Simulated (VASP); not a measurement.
Runs of VASP 6.6.1 on Ni5C2. The cell holds a slab with vacuum, 7 atoms: a = 2.492 Å, b = 2.492 Å, c = 23.186 Å, α = 90.00°, β = 90.00°, γ = 120.00°. The cell was built by a generator and needn't be a form met in nature.

```tsv
level	potentials or basis	gap on the mesh (eV)	moment (μB)	largest force (eV/Å)
PBE+TS	VASP PAW PBE potentials, release 64 (Ni, C)	none	3.13	0.68
PBE	VASP PAW PBE potentials, release 64 (Ni, C)	none	3.13	0.37
LDA	VASP PAW LDA potentials, release 64 (Ni, C)	none	(b)	0.74
PBE+D4	VASP PAW PBE potentials, release 64 (Ni, C)	none	3.13	(a)
PBE+D3(BJ)	VASP PAW PBE potentials, release 64 (Ni, C)	none	3.13	0.46
```

Alike in all rows: task single point; spin collinear, ferromagnetic start; cell as given; k mesh 12 × 12 × 1; cutoff (eV) 520; smearing fermi-dirac 0.05 eV.

Question: Estimate the missing entries.

Answer: (a) 0.69; (b) 2.70.

Caveats: atom-pairwise D2, TS and ULG terms overbind metals (some runs).

A gap of «none» marks a metal or a gap under the smearing width.

Timing: 5 timed runs behind this (inputs of 7 atoms) took 8 to 9.9 min of wall time each (median 9.2 min), on one MPI rank of Intel Xeon Platinum 8488C (Sapphire Rapids). Of these: LDA single point, 8 min; PBE single point, 9.9 min. Each time covers all that its run computed. The hosts were shared, so the times are rough.
